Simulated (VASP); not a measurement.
AlP: relaxation of cell and atoms with LDA

Crystal: AlP.

```
CELL_PARAMETERS angstrom
3.86243 0.00000 0.00000
0.00000 5.46230 0.00000
0.00000 0.00000 3.87905
ATOMIC_POSITIONS crystal
Al 0.00000 0.00000 0.00000
Al 0.50000 0.50000 0.50000
P 0.00000 0.25000 0.50000
P 0.50000 0.75000 0.00000
```

The cell was built by a generator and isn't the measured one.

- Program: VASP 6.6.1
- Task: relaxation of cell and atoms
- Functional: LDA
- Potentials or basis: VASP PAW LDA potentials, release 64 (Al, P)
- Cutoff: 600 eV
- k mesh: 6 × 5 × 6
- Occupations: gaussian, width 0.02 eV
- Spin: no spin polarisation
- Further INCAR settings: ALGO = Normal; EDIFF = 1e-06; IBRION = 2; EDIFFG = -0.02; NSW = 60; ISIF = 3

```
Relaxed volume                         : 20.21 Å³/atom
Relaxed cell                           : a = 3.862 Å, b = 5.462 Å, c = 3.832 Å, α = 90.00°, β = 90.00°, γ = 90.00°
Space group after relaxing (to 0.05 Å) : F-43m (No. 216)
Energy gained by relaxing              : 1.5 meV/atom
Ionic steps                            : 5
Pressure after relaxing                : -0.6 GPa
Band gap on the k mesh                 : 1.38 eV
```

Stress tensor (GPa, compression positive):
```
-0.98  0.00  0.00
 0.00 -0.86  0.00
 0.00  0.00  0.00
```

The path:
```tsv
step	energy change (eV)	largest force (eV/Å)	pressure (GPa)	volume (Å³)
1	0.0000	0.0336	-1.64	81.84
2	-0.0051	0.1012	-0.58	80.82
3	-0.0054	0.0755	-0.78	81.01
4	-0.0061	0.0202	-0.66	80.89
5	-0.0061	0.0003	-0.61	80.84
```

Final structure:
```yaml
crystal:
  lattice:
    - [3.86243, 0.00000, 0.00000]
    - [0.00000, 5.46230, 0.00000]
    - [0.00000, 0.00000, 3.83191]
  atoms:
    - { symbol: Al, position: [0.00000, 0.99940, 0.00000] }
    - { symbol: Al, position: [0.50000, 0.49940, 0.50000] }
    - { symbol: P, position: [0.00000, 0.25060, 0.50000] }
    - { symbol: P, position: [0.50000, 0.75060, 0.00000] }
```

Levels at points of the mesh, in eV from the valence-band top:
| k point | band 6 | band 7 | band 8 | band 9 | band 10 | band 11 |
| --- | --- | --- | --- | --- | --- | --- |
| (0.00, 0.00, 0.00) | -0.07 | -0.05 | 0.00 | 1.40 | 2.32 | 3.13 |
| (0.50, 0.00, 0.00) | -2.95 | -0.84 | -0.84 | 3.68 | 3.68 | 5.96 |
| (0.00, 0.00, 0.50) | -2.93 | -0.91 | -0.91 | 3.60 | 3.60 | 5.90 |
| (0.50, 0.00, 0.50) | -2.18 | -2.18 | -2.18 | 1.38 | 1.38 | 2.28 |

It took 46 s on 1 thread of Intel(R) Xeon(R) 6975P-C (Granite Rapids), with other jobs on the host, peak memory 0.2 GiB.

Caveat: an odd mesh through Γ misses points on the zone boundary, where band edges often lie. A hybrid or GW would open this gap; LDA tends to underestimate it.
